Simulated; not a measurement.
# Rb2MoO4: a short molecular-dynamics run

Aim: set Rb2MoO4 (a distorted structure, 14 atoms, not relaxed) in motion for 30 steps of 1 fs under a Langevin thermostat at 1200 K, and see how temperature, energy and positions respond.

All numbers below are computed with an electronic-structure code (DFT PBE, plane waves, PAW, scalar-relativistic, no spin polarisation).

## Step 1: The structure to begin with

The cell holds 14 atoms (Mo2O8Rb4): a = 6.216 Å, b = 7.106 Å, c = 7.806 Å, α = 67.16°, β = 90.36°, γ = 116.13°.

As a file:

```xyz
14
Lattice="-0.0106 6.2159 0.0167 6.3855 -3.1188 0.0038 3.3639 -0.0246 -7.0435" Properties=species:S:1:pos:R:3 pbc="T T T"
Mo    4.8431    0.0486   -5.3612
Mo    5.1140    3.0356   -1.3915
Rb    2.8005    3.0977   -5.2021
Rb    7.0716    0.0698   -1.7127
O     6.3245   -0.0084   -4.4490
O     3.3832    3.0376   -2.6382
O     3.2472    0.0448   -4.3867
O     6.5204    3.2263   -2.5113
Rb    7.0043    3.2617   -5.1354
Rb    2.9185   -0.0700   -2.0882
O     5.0977    1.3158   -6.7425
O     4.5829   -1.5130   -0.6013
O     4.8723    1.4374   -0.6796
O     5.0005    4.5319   -6.4935
```

## Step 2: The run

File input.yaml:

```yaml
crystal:
  lattice:
    - [-0.010595, 6.215921, 0.016653]
    - [6.385461, -3.118823, 0.003825]
    - [3.363891, -0.024578, -7.043532]
  atoms:
    - { symbol: Mo, position: [0.190177, 0.357459, 0.761803] }
    - { symbol: Mo, position: [0.838846, 0.696954, 0.199914] }
    - { symbol: Rb, position: [0.526213, 0.049707, 0.739832] }
    - { symbol: Rb, position: [0.503551, 0.979288, 0.244878] }
    - { symbol: O, position: [0.331127, 0.657653, 0.632789] }
    - { symbol: O, position: [0.657099, 0.332688, 0.376294] }
    - { symbol: O, position: [0.100207, 0.180426, 0.623137] }
    - { symbol: O, position: [0.938649, 0.833456, 0.359215] }
    - { symbol: Rb, position: [0.885363, 0.712984, 0.731581] }
    - { symbol: Rb, position: [0.140859, 0.300836, 0.296974] }
    - { symbol: O, position: [0.363036, 0.294114, 0.958276] }
    - { symbol: O, position: [0.094405, 0.672587, 0.085952] }
    - { symbol: O, position: [0.588997, 0.712249, 0.098262] }
    - { symbol: O, position: [0.882113, 0.297727, 0.924152] }
kpoints:
  mp_grid: { grid: [3, 3, 2] }
magnetization:
  spin_polarized: false
scf:
  occupations: { method: cold, width: 0.15 }
hamiltonian:
  pseudopotentials: { kind: paw }
  xc: pbe
basis:
  ecutwfc: 420
md:
  timestep: 1.0
  n_steps: 30
  ensemble: nvt_langevin
  temperature: 1200.0
  initial_velocities: maxwell_boltzmann
  seed: 278019
```

Started as:

```
$ dft run input.yaml --threads 2 --pin off --max-ram 2560MiB --backend cpu --events-out ev --progress --plain --runs-dir out
```

Standard output, shortened:

```text
Warning: md: disabling space-group detection — thermal motion breaks the input geometry's symmetry, so no spatial operation reduces the k-mesh or symmetrises the density; time reversal is kept, so that k and −k are solved as one point where they differ and the mesh holds both, and exact [...]
Warning: RAYON_NUM_THREADS=2 ignored (pool sized by the plan → 2); use --threads N
[...]
Pseudopotentials: kind: paw
Pseudopotential: Mo, paw, valence charge 14, recommended cutoff 420 eV (normal), Mo.paw
Pseudopotential: Rb, paw, valence charge 9, recommended cutoff 420 eV (normal), Rb.paw
Pseudopotential: O, paw, valence charge 6, recommended cutoff 420 eV (normal), O.paw
Functional definition: PBE
[...]
Crystal: 14 atoms, lattice volume = 279.588 Å³
Basis set: ecut = 420 eV, 5459 PW (Γ), exchange–correlation on 90×96×108 points (8 copies of the dense FFT grid, shifted against one another)
Bands: 70, of which v1, the nominal top of the filled ones, is band 56 counted from 1 (55 counted from 0)
Symmetry: 1 space group operations
k-points: 10 of 18 (time reversal used)
[...]
SCF iter   1: F=—  HF=-27526.138567 eV  |F-HF|=—  |Δ(HF+E_count)|=         —  Δρ=2.77e-3  dr2=1.48e-2  ethr=1.77e-3  ⟨swp⟩=6.0  Hψ=2861  notcnv=0
[...]
md step     0: t =     0.00 fs  T =  1114.3 K  F+E_penalty+E_count = -27526.13953881 eV  E_kin = 2.016456 eV  (12 SCF iters)
[...]
SCF iter  10: F=—  HF=-27526.055019 eV  |F-HF|=—  |Δ(HF+E_count)|=   2.41e-8  S|Δr|=    0.00e0  Δρ=2.09e-6  dr2=1.47e-8  ethr=5.28e-11  ⟨swp⟩=2.0  Hψ=833  notcnv=0
```

## Step 3: The log goes on

Output, continued, shortened:

```text
SCF iter  11: F=-27526.055019 eV  HF=-27526.055019 eV  |F-HF|=2.32e-9  |Δ(HF+E_count)|=   7.13e-9  S|Δr|=    0.00e0  Δρ=1.58e-6  dr2=8.17e-9  ethr=1.25e-11  ⟨swp⟩=4.0  Hψ=2099  notcnv=0
[...]
md step     1: t =     1.00 fs  T =  1118.1 K  F+E_penalty+E_count = -27526.05501918 eV  E_kin = 2.023417 eV  (11 SCF iters)
[...]
md step     8: t =     8.00 fs  T =  1550.3 K  F+E_penalty+E_count = -27526.98892686 eV  E_kin = 2.805443 eV  (7 SCF iters)
[...]
md step    15: t =    15.00 fs  T =  2135.6 K  F+E_penalty+E_count = -27527.94348679 eV  E_kin = 3.864659 eV  (8 SCF iters)
[...]
md step    22: t =    22.00 fs  T =  2479.6 K  F+E_penalty+E_count = -27528.77710813 eV  E_kin = 4.487161 eV  (7 SCF iters)
[...]
md step    29: t =    29.00 fs  T =  1867.3 K  F+E_penalty+E_count = -27527.96267116 eV  E_kin = 3.379207 eV  (8 SCF iters)
[...]
Free energy (F): -27527.891902 eV
[...]
E sigma→0 (E₀):  -27527.891902 eV
Fermi energy:    6.094825 eV
Step filling:    the computed levels leave a gap of 3.6141 eV = 24.1 smearing widths at the electron count; against every level under it full and every level over it empty, smearing changes F+E_penalty+E_count by -9.80e-67 meV and its σ→0 estimate by -3.50e-63 meV
[...]
--- Forces (eV/Å), atoms counted from 1 ---
  atom   1  Mo    -2.42190892     6.27473719     0.24052726
  atom   2  Mo     8.96819234     3.83034596     9.54220716
  atom   3  Rb    -0.47596702     0.12627482    -0.27914756
  atom   4  Rb    -0.38644679    -0.23821660     0.31316270
  atom   5  O     -0.40757157    -0.26823380    -0.26597999
  atom   6  O     -9.43008033    -1.15545750    -6.66726752
  atom   7  O      2.32083640    -0.02580713     0.69548131
  atom   8  O     -1.04611752    -0.60328854     0.71699774
[...]
--- MD trajectory: 30 steps, t = 0.0 → 30.0 fs ---
  final state: T = 1852.7 K   F+E_penalty+E_count = -27527.89190210 eV   E_kin = 3.352683 eV
```

Wall time 7.4 min (2 threads of Arm Neoverse N1, shared host); peak memory 0.7 GiB.

## Step 4: Frames and traces

The trajectory, every 3 steps (energies from step 0); msd is the mean square displacement from the start, the centre of mass held:

```tsv
time (fs)	T (K)	potential energy change (meV/atom)	msd O (Å²)	msd Rb (Å²)	msd Mo (Å²)
0.0	1114	0.0	0.000	0.000	0.000
3.0	1066	4.6	0.001	0.000	0.000
6.0	1281	-27.7	0.005	0.001	0.001
9.0	1780	-77.4	0.013	0.003	0.001
12.0	2036	-113.5	0.027	0.006	0.002
15.0	2136	-128.9	0.047	0.009	0.004
18.0	2437	-147.0	0.070	0.013	0.005
21.0	2483	-180.8	0.091	0.017	0.009
24.0	2464	-188.0	0.111	0.022	0.014
27.0	1980	-153.2	0.129	0.028	0.020
30.0	1853	-125.2	0.142	0.034	0.024
```

time (fs), T (K) and a bar:
```
      0.0       1114 #
      1.0       1118 #
      3.0       1066 
      4.0       1094 #
      5.0       1253 ####
      7.0       1405 #######
      8.0       1550 ##########
      9.0       1780 ###############
     10.0       1813 ################
     12.0       2036 #####################
     13.0       2009 ####################
     14.0       2063 #####################
     16.0       2230 #########################
     17.0       2292 ##########################
     18.0       2437 #############################
     20.0       2382 ############################
     21.0       2483 ##############################
     22.0       2480 ##############################
     23.0       2415 #############################
     25.0       2291 ##########################
     26.0       2096 ######################
     27.0       1980 ###################
     29.0       1867 #################
     30.0       1853 #################
```

Pair distribution over the second half of the run:

```tsv
r (Å)	g O–O	g Rb–O	g Mo–O
0.68	0.00	0.00	0.00
0.84	0.00	0.00	0.00
1.00	0.00	0.00	0.00
1.16	0.00	0.00	0.00
1.32	0.00	0.00	0.00
1.48	0.00	0.00	0.56
1.64	0.00	0.00	8.40
1.80	0.00	0.00	12.71
1.96	0.00	0.00	1.12
2.12	0.00	0.00	0.07
2.28	0.00	0.00	0.00
2.44	0.00	0.32	0.00
2.60	2.09	0.94	0.00
```

First peaks of g(r) (not always the tallest), and, where a minimum follows, the mean number of second-named atoms round a first-named one up to the next minimum:

```tsv
pair	peak (Å)	height	minimum (Å)	neighbours
Mo–O	1.80	12.7	2.20	4.0
```

## Step 5: Snapshots as a file

Positions (Å) and forces (eV/Å):

```xyz
14
Lattice="-0.011 6.216 0.017 6.385 -3.119 0.004 3.364 -0.025 -7.044" Properties=species:S:1:pos:R:3:forces:R:3 pbc="T T T" time_fs=4.0 T=1094 dE=-0.0328
Mo    4.832    0.052   -5.351    1.358   -3.146   -5.699
Mo    5.137    3.037   -1.402   -6.447    2.714   -3.231
Rb    2.812    3.089   -5.214   -0.113    0.098   -0.364
Rb    7.101    0.086   -1.711    0.256   -0.367    0.161
O     6.350   -0.020   -4.434   -1.065    0.385    0.168
O     3.339    3.017   -2.631    4.101   -0.167    2.198
O     3.255    0.056   -4.420    2.103    0.396   -2.624
O     6.518    3.229   -2.539   -0.819   -0.525    1.482
Rb    6.984    3.255   -5.125   -0.344   -0.147   -0.582
Rb    2.908   -0.045   -2.088   -0.265    0.016    2.012
O     5.103    1.283   -6.734   -1.262   -1.620    3.165
O     4.578   -1.558   -0.657    2.324   -3.241   -0.107
O     4.822    1.455   -0.651    1.136    1.386    0.316
O     4.967    4.520   -6.470   -0.965    4.217    3.105
14
Lattice="-0.011 6.216 0.017 6.385 -3.119 0.004 3.364 -0.025 -7.044" Properties=species:S:1:pos:R:3:forces:R:3 pbc="T T T" time_fs=9.0 T=1780 dE=-1.0839
Mo    4.824    0.055   -5.351    3.253   -4.393   -5.155
Mo    5.145    3.050   -1.430   -7.213   -0.045   -3.004
Rb    2.825    3.072   -5.229   -0.182    0.143   -0.242
Rb    7.137    0.101   -1.710    0.163   -0.317    0.174
O     6.366   -0.029   -4.430   -1.240    0.443    0.166
O     3.341    2.991   -2.595    3.919   -0.105    1.666
O     3.287    0.078   -4.490   -0.041    0.492   -0.799
O     6.491    3.232   -2.545    0.733   -0.340    0.402
Rb    6.962    3.251   -5.110   -0.273   -0.144   -0.678
Rb    2.901   -0.013   -2.084   -0.113    0.047    1.558
O     5.091    1.225   -6.689   -1.074   -0.168    1.682
O     4.612   -1.655   -0.729    1.460   -0.254    1.189
O     4.798    1.507   -0.601    1.291    0.862    0.345
O     4.913    4.554   -6.410   -0.683    3.778    2.696
14
Lattice="-0.011 6.216 0.017 6.385 -3.119 0.004 3.364 -0.025 -7.044" Properties=species:S:1:pos:R:3:forces:R:3 pbc="T T T" time_fs=13.0 T=2009 dE=-1.6873
Mo    4.822    0.054   -5.359    4.279   -5.913   -3.474
Mo    5.143    3.061   -1.457   -7.048   -3.999   -3.789
Rb    2.834    3.055   -5.245   -0.229    0.199   -0.125
Rb    7.167    0.111   -1.708    0.102   -0.262    0.157
O     6.359   -0.023   -4.426   -0.639    0.425    0.549
O     3.392    2.969   -2.545    3.475   -0.036    1.105
O     3.307    0.095   -4.563   -2.441    0.654    0.970
O     6.472    3.219   -2.552    2.190   -0.111   -0.583
Rb    6.947    3.248   -5.095   -0.224   -0.140   -0.750
Rb    2.901    0.010   -2.078    0.022    0.082    1.197
O     5.066    1.173   -6.632   -0.542    2.324   -1.008
O     4.662   -1.733   -0.774    0.131    4.139    3.182
O     4.799    1.565   -0.554    1.275    0.077    0.625
O     4.863    4.629   -6.354   -0.349    2.560    1.944
14
Lattice="-0.011 6.216 0.017 6.385 -3.119 0.004 3.364 -0.025 -7.044" Properties=species:S:1:pos:R:3:forces:R:3 pbc="T T T" time_fs=17.0 T=2292 dE=-1.9531
Mo    4.827    0.045   -5.368    3.433   -5.513   -0.470
Mo    5.129    3.064   -1.489   -5.652   -6.822   -4.793
Rb    2.837    3.034   -5.259   -0.265    0.233   -0.061
Rb    7.196    0.120   -1.706    0.028   -0.222    0.128
O     6.336   -0.003   -4.417    0.454    0.287    1.158
O     3.464    2.941   -2.490    2.492    0.016    0.258
O     3.299    0.112   -4.627   -3.621    0.759    1.985
O     6.482    3.195   -2.563    2.590   -0.039   -0.758
Rb    6.934    3.243   -5.080   -0.165   -0.158   -0.837
Rb    2.903    0.033   -2.070    0.126    0.103    0.929
O     5.034    1.152   -6.582    0.087    4.755   -3.644
O     4.710   -1.782   -0.789   -0.770    7.728    4.863
O     4.815    1.637   -0.496    1.195   -0.821    0.972
O     4.806    4.733   -6.294    0.071   -0.305    0.268
14
Lattice="-0.011 6.216 0.017 6.385 -3.119 0.004 3.364 -0.025 -7.044" Properties=species:S:1:pos:R:3:forces:R:3 pbc="T T T" time_fs=21.0 T=2483 dE=-2.5312
Mo    4.838    0.030   -5.377    1.415   -0.375    2.484
Mo    5.104    3.056   -1.525   -3.160   -4.314   -2.330
Rb    2.839    3.012   -5.275   -0.318    0.198   -0.091
Rb    7.232    0.123   -1.708   -0.107   -0.225    0.139
O     6.313    0.010   -4.389    1.094    0.078    1.340
O     3.544    2.917   -2.420    0.237   -0.125   -1.382
O     3.263    0.141   -4.679   -2.685    0.660    2.015
O     6.515    3.179   -2.573    1.689   -0.205   -0.187
Rb    6.923    3.240   -5.068   -0.091   -0.196   -0.965
Rb    2.903    0.058   -2.057    0.202    0.078    0.753
O     4.989    1.181   -6.569    0.411    4.691   -3.651
O     4.741   -1.770   -0.757   -0.169    5.928    3.678
O     4.842    1.700   -0.434    1.158   -1.162    0.806
O     4.736    4.832   -6.240    0.325   -5.030   -2.609
14
Lattice="-0.011 6.216 0.017 6.385 -3.119 0.004 3.364 -0.025 -7.044" Properties=species:S:1:pos:R:3:forces:R:3 pbc="T T T" time_fs=26.0 T=2096 dE=-2.3352
Mo    4.854    0.013   -5.382   -0.809    7.498    3.060
Mo    5.069    3.038   -1.571    4.234    1.670    5.389
Rb    2.846    2.983   -5.296   -0.412    0.111   -0.225
Rb    7.268    0.131   -1.710   -0.281   -0.264    0.228
O     6.299    0.023   -4.330    0.684   -0.221    0.717
O     3.633    2.890   -2.336   -6.112   -0.727   -5.096
O     3.193    0.188   -4.709    0.232    0.262    1.240
O     6.569    3.164   -2.574    0.025   -0.490    0.399
Rb    6.910    3.237   -5.062   -0.034   -0.234   -1.128
Rb    2.907    0.084   -2.044    0.230   -0.012    0.723
O     4.939    1.275   -6.607    0.526    1.174   -0.381
O     4.779   -1.684   -0.671    0.578    0.634    0.048
O     4.894    1.757   -0.355    0.958   -0.827   -0.149
O     4.655    4.891   -6.212    0.182   -8.575   -4.825
14
Lattice="-0.011 6.216 0.017 6.385 -3.119 0.004 3.364 -0.025 -7.044" Properties=species:S:1:pos:R:3:forces:R:3 pbc="T T T" time_fs=30.0 T=1853 dE=-1.7524
Mo    4.866    0.018   -5.380   -2.422    6.275    0.241
Mo    5.050    3.027   -1.598    8.968    3.830    9.542
Rb    2.848    2.963   -5.311   -0.476    0.126   -0.279
Rb    7.301    0.138   -1.706   -0.386   -0.238    0.313
O     6.300    0.035   -4.275   -0.408   -0.268   -0.266
O     3.651    2.853   -2.309   -9.430   -1.155   -6.667
O     3.139    0.220   -4.726    2.321   -0.026    0.695
O     6.609    3.148   -2.571   -1.046   -0.603    0.717
Rb    6.894    3.236   -5.054   -0.047   -0.221   -1.258
Rb    2.911    0.096   -2.033    0.232   -0.088    0.730
O     4.902    1.366   -6.643    0.744   -1.206    1.695
O     4.818   -1.609   -0.611    0.437   -1.672   -1.755
O     4.940    1.784   -0.299    0.669   -0.065   -1.261
O     4.602    4.857   -6.236    0.844   -4.688   -2.448
```

## Step 6: What came out

```
                             quantity                             value
                               length                  30 steps of 1 fs
     temperature, first and last step                   1114 and 1853 K
             temperature, second half  mean 2227 K, from 1853 to 2483 K
        potential energy, second half      -157 meV/atom from the start
mean square displacement, second half    O 0.099, Rb 0.020, Mo 0.012 Å²
```

**Reading.** Against a set 1200 K the second half averages 2227 K with a spread of 221 K (in equilibrium 14 atoms would scatter by about 262 K, over a far longer run); the potential energy of that half lies 157 meV/atom under the start, so the atoms have moved to lower-lying arrangements, and the energy set free heats the cell. The farthest move is 0.58 Å against a mean nearest distance of 1.9 Å: a large displacement, and the run is too short to tell whether atoms leave their places. A run of 30 fs with 14 atoms shows the motion but fixes no equilibrium value.
